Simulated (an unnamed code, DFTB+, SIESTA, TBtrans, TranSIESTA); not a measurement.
# Green-function transport: 1,2-ethanediamine between two C chains (relaxed at zero bias, lead layers held), part 2 of 8

A study of how the conductance of 1,2-ethanediamine between two C chains (relaxed at zero bias, lead layers held) changes with the level of theory. The current runs along the third cell vector; the first and last atoms are layers of the leads.

SIESTA 5.4.2, the unnamed code, TranSIESTA 5.4.2, TBtrans 5.4.2 and DFTB+ 25.1 with libNEGF; PBE, numerical atomic orbitals (DZP), PseudoDojo norm-conserving files converted to PSML; other levels are named step by step (the session's first sound run).

So far. Step 2 (Relaxation with the leads held): The path lists 17 of the run's 18 geometries; the energy of the last one is missing from the table. From the first geometry to the last the energy changes by -2.79 eV.

## Step 3: The same cell by plane waves

This step: PBE, plane waves with PAW; transmission by layers (unnamed code).

Plane waves have no basis tied to the atoms, so this run checks the orbital bases from outside. It uses PAW potentials and a periodic cell whose end atoms stand for the leads. Level: PBE, plane waves with PAW; transmission by layers.

input.yaml reads:

```yaml
crystal:
  lattice:
    - [9.0, 0.0, 0.0]
    - [0.0, 9.0, 0.0]
    - [0.0, 0.0, 25.5861529136]
  atoms:
    - { symbol: C, position: [0.5000000001, 0.5000000001, 0.0250135299] }
    - { symbol: C, position: [0.5000000001, 0.5000000001, 0.0750405896] }
    - { symbol: C, position: [0.5000000001, 0.5000000001, 0.1250676493] }
    - { symbol: C, position: [0.5000000001, 0.5000000001, 0.1750947091] }
    - { symbol: C, position: [0.5000000001, 0.5000000001, 0.2251217688] }
    - { symbol: C, position: [0.5000000001, 0.5000000001, 0.2751488285] }
    - { symbol: C, position: [0.4996200948, 0.5000000036, 0.3272796207] }
    - { symbol: C, position: [0.5595450679, 0.5000003863, 0.3753364851] }
    - { symbol: "N", position: [0.4484500626, 0.4999999299, 0.4248566048] }
    - { symbol: H, position: [0.3784155682, 0.5926341119, 0.4242093492] }
    - { symbol: H, position: [0.3784170897, 0.4073645643, 0.4242095445] }
    - { symbol: H, position: [0.6167859725, 0.5989681418, 0.4689050959] }
    - { symbol: H, position: [0.6167864314, 0.4010340797, 0.4689056059] }
    - { symbol: C, position: [0.5432681922, 0.5000010301, 0.4737322843] }
    - { symbol: C, position: [0.4567322735, 0.5000017761, 0.5262679441] }
    - { symbol: H, position: [0.3832134831, 0.4010356817, 0.531094843] }
    - { symbol: H, position: [0.3832153533, 0.5989693238, 0.5310947784] }
    - { symbol: H, position: [0.6215833411, 0.407365699, 0.5757904367] }
    - { symbol: H, position: [0.6215840716, 0.5926351335, 0.5757908462] }
    - { symbol: "N", position: [0.5515489779, 0.5000007764, 0.5751441992] }
    - { symbol: C, position: [0.440458996, 0.4999996929, 0.6246639764] }
    - { symbol: C, position: [0.5003786231, 0.5000001219, 0.6727192111] }
    - { symbol: C, position: [0.5000000001, 0.5000000001, 0.724851175] }
    - { symbol: C, position: [0.5000000001, 0.5000000001, 0.7748782347] }
    - { symbol: C, position: [0.5000000001, 0.5000000001, 0.8249052945] }
    - { symbol: C, position: [0.5000000001, 0.5000000001, 0.8749323542] }
    - { symbol: C, position: [0.5000000001, 0.5000000001, 0.9249594139] }
    - { symbol: C, position: [0.5000000001, 0.5000000001, 0.9749864737] }
kpoints:
  mp_grid: { grid: [1, 1, 3] }
hamiltonian:
  xc: pbe
scf:
  occupations: { method: fermi_dirac, width: 0.05 }
output:
  transmission:
    leads: [[0, 1]]
    e_range: [-2.0, 2.0]
    de: 0.05
    kmesh: [1, 1]
    reduced_basis: true
  write_potential: true
  write_density: true
  volumetric_format: npy
```

Started as:

```sh
dft run input.yaml --threads 2 --pin off --max-ram 4096MiB --backend cpu --events-out ev --progress --plain --runs-dir out
```

Numbers of over 12 decimals in the logs are rounded to 6 here.

Output:

```text
Warning: the atoms were moved onto the symmetric positions of the space group found under crystal.symmetry.tolerance 1.0e-5 (fractional; no operation is sought that the atoms, as they stand in a round, miss by more than twice it, and no atom is moved by as much as it), and the run uses the moved positions. Before a round's move an operation carried an atom to 4.19e-5 Å from where it should land, the largest such dist [...]
Engine: dft, x86_64-unknown-linux-gnu
Pseudopotentials: kind: paw
Pseudopotential: C, paw, valence charge 4, recommended cutoff 420 eV (normal), C.paw
Pseudopotential: N, paw, valence charge 5, recommended cutoff 420 eV (normal), N.paw
Pseudopotential: H, paw, valence charge 1, recommended cutoff 420 eV (normal), H.paw
Functional definition: PBE
  parameter kappa = 0.804
  parameter beta = 0.066725
  exchange = pbe_x(kappa = kappa, mu = beta*pi^2/3)
  correlation = pbe_c(beta = beta)
Crystal: 28 atoms, lattice volume = 2072.478 Å³
Basis set: ecut = 420 eV, 40521 PW (Γ)
Bands: 73, of which v1, the nominal top of the filled ones, is band 45 counted from 1 (44 counted from 0)
Symmetry: 4 space group operations
Space group: P2/m (ITA 10), of the structure as read, at distance tolerance 1.3e-4 Å
k-points: 2 of 3
Non-local potential: C, projectors of the file, l = 0: 2, l = 1: 2, l = 2: 1
Non-local potential: N, projectors of the file, l = 0: 2, l = 1: 2, l = 2: 1
Non-local potential: H, projectors of the file, l = 0: 2, l = 1: 1
PAW form: soft (Blöchl's): semilocal exchange-correlation on the pseudo side does not see the compensation charge
PAW one-centre angular grid: C, 110 points (default); XC on 64 Gauss nodes
PAW one-centre angular grid: N, 110 points (default); XC on 64 Gauss nodes
PAW one-centre angular grid: H, 110 points (default); XC on 64 Gauss nodes
Initial density: superposition of atomic densities (neutral atoms: chi_scale 0, normalization atom), corrected by the library's trained network
Initial wavefunctions: pseudopotential atomic-orbital guess
Functional: x = pbe(κ = 0.804, μ = 0.219515), c = pbe(β = 0.066725)
SCF iter   1: F=—  HF=-5393.791137 eV  |F-HF|=—  |Δ(HF+E_count)|=         —  Δρ=4.63e-3  dr2=3.21e0  ethr=1.77e-3  ⟨swp⟩=7.5  Hψ=779  notcnv=0  defer=32
preconditioner: auto → Resta (q_TF=auto, 1.618 Å⁻¹)  ε∞=1.4  [insulator: Δε(μ)=0.783 eV  Ē_g=10.942 eV  σ=0.050 eV  W_gap=1.00  n_scr=152 (ndim 8)  ℏωp=6.9 eV  f_vac=0.754  D(μ)=0.03/eV (n_scr^D=0)  ε∞_Penn≈1.4  vacuum switching on, ρ_ref=8.7e-3 e/Å³]
SCF iter   2: F=—  HF=-5395.502182 eV  |F-HF|=—  |Δ(HF+E_count)|=    1.71e0  Δρ=1.31e-2  dr2=2.33e1  ethr=1.77e-3  ⟨swp⟩=3.5  Hψ=248  notcnv=0  defer=41  recentre
SCF iter   3: F=—  HF=-5393.352346 eV  |F-HF|=—  |Δ(HF+E_count)|=    2.15e0  Δρ=2.83e-3  dr2=1.13e0  ethr=1.77e-3  ⟨swp⟩=3.0  Hψ=260  notcnv=0  defer=36
SCF iter   4: F=—  HF=-5393.178183 eV  |F-HF|=—  |Δ(HF+E_count)|=   1.74e-1  Δρ=1.51e-3  dr2=6.77e-2  ethr=1.26e-3  ⟨swp⟩=2.0  Hψ=177  notcnv=0  defer=42
SCF iter   5: F=—  HF=-5393.177349 eV  |F-HF|=—  |Δ(HF+E_count)|=   8.34e-4  Δρ=8.89e-4  dr2=1.60e-2  ethr=7.52e-5  ⟨swp⟩=3.0  Hψ=249  notcnv=0  defer=42
SCF iter   6: F=—  HF=-5393.178500 eV  |F-HF|=—  |Δ(HF+E_count)|=   1.15e-3  Δρ=3.52e-4  dr2=3.86e-3  ethr=1.77e-5  ⟨swp⟩=2.0  Hψ=152  notcnv=0  defer=42
SCF iter   7: F=—  HF=-5393.179026 eV  |F-HF|=—  |Δ(HF+E_count)|=   5.27e-4  Δρ=1.14e-4  dr2=3.88e-4  ethr=4.29e-6  ⟨swp⟩=2.0  Hψ=171  notcnv=0  defer=42
SCF iter   8: F=—  HF=-5393.179105 eV  |F-HF|=—  |Δ(HF+E_count)|=   7.89e-5  Δρ=4.62e-5  dr2=4.40e-5  ethr=4.32e-7  ⟨swp⟩=2.0  Hψ=181  notcnv=0  defer=42
SCF iter   9: F=—  HF=-5393.179328 eV  |F-HF|=—  |Δ(HF+E_count)|=   2.23e-4  Δρ=1.86e-5  dr2=6.45e-6  ethr=4.88e-8  ⟨swp⟩=2.0  Hψ=224  notcnv=0  defer=42
SCF iter  10: F=—  HF=-5393.179329 eV  |F-HF|=—  |Δ(HF+E_count)|=   7.52e-8  Δρ=5.91e-6  dr2=8.07e-7  ethr=7.17e-9  ⟨swp⟩=2.0  Hψ=166  notcnv=0  defer=42
SCF iter  11: F=-5393.179330 eV  HF=-5393.179329 eV  |F-HF|=5.52e-7  |Δ(HF+E_count)|=   6.93e-7  Δρ=2.78e-6  dr2=9.42e-8  ethr=1.11e-10  ⟨swp⟩=31.0  Hψ=1414  notcnv=0
SCF 1 converged in 11 iterations: F = -5393.179330 eV  dr2 = 9.42e-8
  greatest PAW one-centre occupation: 0.791 electrons in one spin orbital (limit 2), on the N atom at site 19 (counted from 0), in its partial waves of l = 0
transmission: 4 of 38 steps passed
transmission: 8 of 38 steps passed
[...]
transmission: 38 of 38 steps passed
WARN: The output density's exchange-correlation potential varies sharply where the density is thin. Do not read a vacuum level from v_tot or v_xc, or from such a field of the output density. On a cell that repeats whose density bears no net charge and no dipole along the vacuum's axis use v_es (v_loc + v_h of the components); under efield.dipole_correction with no amplitude use v_es + v_field, which holds any externa [...]
SCF converged after 11 iterations
Free energy (F): -5393.179330 eV
Harris-Foulkes:  -5393.179329 eV  (|F-HF|=5.52e-7)
Internal energy: -5393.179002 eV  (E = F + TS)
E sigma→0 (E₀):  -5393.179166 eV
Entropy (-TS):   -0.000328 eV (-0.012 meV/atom)
Fermi energy:    -3.131938 eV
--- Per-component energies (eV) ---
  E_band       = -1101.199245
  E_kinetic    = 1951.295549
  E_local      = -12353.989483  (includes V_loc(G=0)·N_el)
  E_nonlocal   = 601.739220
  E_hartree    = 5071.150376
  E_xc         = -1029.490938
  E_vxc        = -1278.368837  (∫ρ·V_xc dr)
  E_paw        = -2045.769641  (= ΣΔE_a)
  E_vpaw       = -164.176193  (= ΣTr[D̂ρ^β])
  E_aug_tail   = -0.010156  (compensation charges beyond the density's cutoff)
  E_ewald      = 2411.896070
  E_smearing   = -0.000328  (= −TS)
  E_closure    = -0.000000  (closes the sum)
  Σ components = -5393.179330   (vs F -5393.179330, Δ=0.00e0)
--- Band table (eV) ---
  k-point 0: bands = [... 41 lower, -4.9125, -4.4127, -3.8401, -3.5964, -2.6710, -2.6057, -1.8087, -1.5607, ... 24 higher]
  k-point 1: bands = [... 41 lower, -4.9086, -4.4274, -3.8480, -3.5583, -2.6761, -2.6554, -1.8230, -1.4203, ... 24 higher]
--- Transmission ---
  basis      : 717 plane waves across, 38 finite elements along
  points     : 1, standing for a mesh of 1 x 1
  energies   : 81 from -2.000000 to 2.000000 eV about the Fermi level, 0.050000 eV apart; the leads are filled to 0.000000 eV, and channels, transmission and decay are at 0.000000 eV
  crystal 0  : C1, at the sites [0, 1], period 1.2800 Å, over 15.36 Å; its Hamiltonian steps by up to 14.3 meV
    offset         : up to 0.0000 Å between an atom of the period and one for which it stands
    channels       : 2.000000e0 a spin
    conductance    : none, the energies end too early or step too widely for 300 K: set another output.transmission.e_range or a lower de, or, where they end at an eighth of basis.ecutwfc, a higher one
  junction   : crystal 0 to crystal 0, 0.53 to 24.84 Å
    transmission   : 1.600339e-2 a spin
    conductance    : none, the energies end too early or step too widely for 300 K: set another output.transmission.e_range or a lower de, or, where they end at an eighth of basis.ecutwfc, a higher one
```

It took 16 min on 2 threads of Intel Xeon 6975P-C (Granite Rapids), shared host; peak memory 3.6 GiB; 28 min of CPU time.

This step gave:

```yaml
free_energy: -5393.1793 eV
transmission_at_the_fermi_level: 0.01600
```

One spin. Table of transmission by energy, zero at the Fermi level:

```tsv
energy (eV)	transmission
-2.00	8.9e-4
-1.90	8.1e-4
-1.80	7.8e-4
-1.70	8.0e-4
-1.55	9.2e-4
-1.45	0.00107
-1.35	0.00130
-1.25	0.00160
-1.15	0.00201
-1.05	0.00252
-0.90	0.00355
-0.80	0.00440
-0.70	0.00541
-0.60	0.00657
-0.50	0.00786
-0.40	0.00929
-0.25	0.0117
-0.15	0.0133
-0.05	0.0151
0.00	0.0160
0.05	0.0169
0.15	0.0187
0.25	0.0206
0.40	0.0232
0.50	0.0248
0.60	0.0261
0.70	0.0269
0.80	0.0270
0.90	0.0259
1.05	0.0201
1.15	0.0122
1.25	0.00276
1.35	0.0149
1.45	0.171
1.55	0.608
1.70	0.922
1.75	0.925
1.80	0.902
1.90	0.785
2.00	0.591
```

One spin. The open channels of the lead stays at 2 for energy from -2 to 2 eV.

The transmission at the Fermi level is 0.0160.

## Step 4: Bulk run of the lead

This step: PBE, numerical atomic orbitals (DZP), PseudoDojo norm-conserving files converted to PSML; periodic bulk run (SIESTA 5.4.2).

System of this step: principal layer of the lead. The cell holds 6 atoms: 6 C. Its edges and angles: a = 9.000 Å, b = 9.000 Å, c = 7.680 Å, α = 90.0°, β = 90.0°, γ = 90.0°. Vacuum lies along a and b. The structure's axis is c.

The half-infinite leads enter through self-energies, which come from the Hamiltonian of one bulk principal layer. This run also gives the lead's Fermi level, to which the junction is matched.

ELEC.fdf reads:

```
SystemLabel ELEC
NumberOfAtoms 6
NumberOfSpecies 3
%block ChemicalSpeciesLabel
  1 6 C
  2 7 N
  3 1 H
%endblock ChemicalSpeciesLabel
LatticeConstant 1.0 Ang
%block LatticeVectors
  9.000000 0.000000 0.000000
  0.000000 9.000000 0.000000
  0.000000 0.000000 7.680000
%endblock LatticeVectors
AtomicCoordinatesFormat Ang
%block AtomicCoordinatesAndAtomicSpecies
  4.500000 4.500000 0.640000 1
  4.500000 4.500000 1.920000 1
  4.500000 4.500000 3.200000 1
  4.500000 4.500000 4.480000 1
  4.500000 4.500000 5.760000 1
  4.500000 4.500000 7.040000 1
%endblock AtomicCoordinatesAndAtomicSpecies
XC.Functional GGA
XC.Authors PBE
PAO.BasisSize DZP
PAO.EnergyShift 0.01 Ry
PAO.SplitNorm 0.15
Mesh.Cutoff 300 Ry
ElectronicTemperature 300 K
Spin non-polarized
MaxSCFIterations 200
SCF.MustConverge true
SCF.DM.Tolerance 0.0001
SCF.H.Tolerance 0.001 eV
SCF.Mixer.Method Pulay
SCF.Mixer.Weight 0.1
SCF.Mixer.History 10
WriteMullikenPop 1
%block kgrid.MonkhorstPack
  1 0 0 0.0
  0 1 0 0.0
  0 0 40 0.0
%endblock kgrid.MonkhorstPack
Diag.ParallelOverK true
TS.HS.Save true
```

Started as:

```sh
OMP_NUM_THREADS=1 mpirun -n 2 siesta ELEC.fdf > dzp.lead.out
```

Output:

```text
[set-up: chosen lines alone; mixer, timer, moment and ruler lines and repeats of a warning are left out throughout]
                           *  WELCOME TO SIESTA  *
reinit: Reading from file ELEC.fdf
reinit: System Label: ELEC
%block PAO.Basis                 # Define Basis set
# WARNING: This information might be incomplete!
C                     2                    # Species label, number of l-shells
 n=2   0   2                         # n, l, Nzeta
   4.484      3.048
   1.000      1.000
 n=2   1   2 P   1                   # n, l, Nzeta, Polarization, NzetaPol
   5.436      3.692
   1.000      1.000
N                     2                    # Species label, number of l-shells
 n=2   0   2                         # n, l, Nzeta
   3.944      2.617
   1.000      1.000
 n=2   1   2 P   1                   # n, l, Nzeta, Polarization, NzetaPol
   4.781      3.167
   1.000      1.000
H                     1                    # Species label, number of l-shells
 n=1   0   2 P   1                   # n, l, Nzeta, Polarization, NzetaPol
   5.233      3.529
   1.000      1.000
%endblock PAO.Basis
siesta: System type = chain
initatomlists: Number of atoms, orbitals, and projectors:      6    78    48
redata: Spin configuration                          = none
redata: Mesh Cutoff                                 =   300.0000 Ry
redata: Max. number of SCF Iter                     =      200
Total number of electrons:    24.000000
siesta: k-grid: Number of k-points = 21
Attempting to read DM from file... Failed...
InitMesh: MESH = 96 x 96 x 90 = 829440
InitMesh: Mesh cutoff (required, used) =   300.000   314.456 Ry
[...]
iscf     Eharris(eV)        E_KS(eV)     FreeEng(eV)     dDmax    Ef(eV) dHmax(eV)
   scf:    1     -981.217902     -973.692899     -973.696584  1.930647 -6.345025  3.798886
   scf:    2     -973.998045     -973.847528     -973.851213  0.010754 -6.104926  3.228844
   scf:    3     -974.535045     -974.262863     -974.266543  0.067568 -4.781431  0.081732
   scf:    4     -974.115722     -974.200453     -974.204136  0.031345 -5.430350  1.277848
   scf:    5     -974.304802     -974.263290     -974.266970  0.028418 -4.857202  0.020161
mix: Pulay -- inversion failed, > SVD [rank/size] 2 / 4
   scf:    6     -974.263311     -974.263303     -974.266984  0.000475 -4.847673  0.000444
   scf:    7     -974.263303     -974.263303     -974.266984  0.000014 -4.847718  0.000460
SCF Convergence by DM+H criterion
max |DM_out - DM_in|         :     0.0000136961
max |H_out - H_in|      (eV) :     0.0004596711
SCF cycle converged after 7 iterations
[...]
siesta: E_KS(eV) =             -974.2633
[...]
Max    0.000000    constrained
[...]
siesta: Final energy (eV):
siesta:  Band Struct. =    -314.904711
siesta:       Kinetic =     656.701155
siesta:       Hartree =    1279.623317
siesta:         Edftu =       0.000000
siesta:       Eso     =       0.000000
siesta:    Ext. field =       0.000000
siesta:         Exch. =    -314.770879
siesta:         Corr. =     -28.551435
siesta:     Bulk bias =       0.000000
siesta:   Exch.-corr. =    -343.322314
siesta:  Ion-electron =   -3157.294461
siesta:       Ion-ion =     590.029000
siesta:       Ekinion =       0.000000
siesta: D3 dispersion =       0.000000
siesta:         Total =    -974.263303
siesta:         Fermi =      -4.847718
[...]
WARNING: BASIS_ENTHALPY and BASIS_HARRIS_ENTHALPY files are deprecated. They will be removed in future releases.
[...]
Mulliken Atomic Populations:
Atom #   charge [q] valence [e]  Species
     1    -0.000000    4.000000  C
     2     0.000000    4.000000  C
     3    -0.000000    4.000000  C
     4     0.000000    4.000000  C
     5    -0.000000    4.000000  C
     6     0.000000    4.000000  C
--------------------
 Total    -0.000000
[...]
Job completed
Job completed
```

Numbers from this step:

| Property | Result |
| --- | --- |
| free energy | -974.2670 eV |
| Fermi energy | -4.848 eV |
| orbitals | 78 |
| largest coupling past the next principal layer | 0 eV |

SIESTA lists orbital radii in bohr. The longest on the lead's atoms, 5.44 bohr, is 2.88 Å, so two such orbitals overlap up to 5.75 Å; the nearest atoms of layers two apart are 8.96 Å apart. The projectors of the pseudopotentials let the Hamiltonian reach a little farther than the overlap.

A principal layer may touch only the next one. The stored Hamiltonian has no element past the next layer.

[end of part 2 of 8]

[Logs are printed without paths, hosts, clocks, repeated set-up lines and the standing remarks that a program may print on its own settings, such as how far it seeks lower states.]

[Hosts, paths, dates, database ids (printed as entryN), source tags and the programs' standing remarks are cut or masked in the printed files.]

[The hand estimate by Mott's formula is printed only where it lies within 25 % of the full integral.]
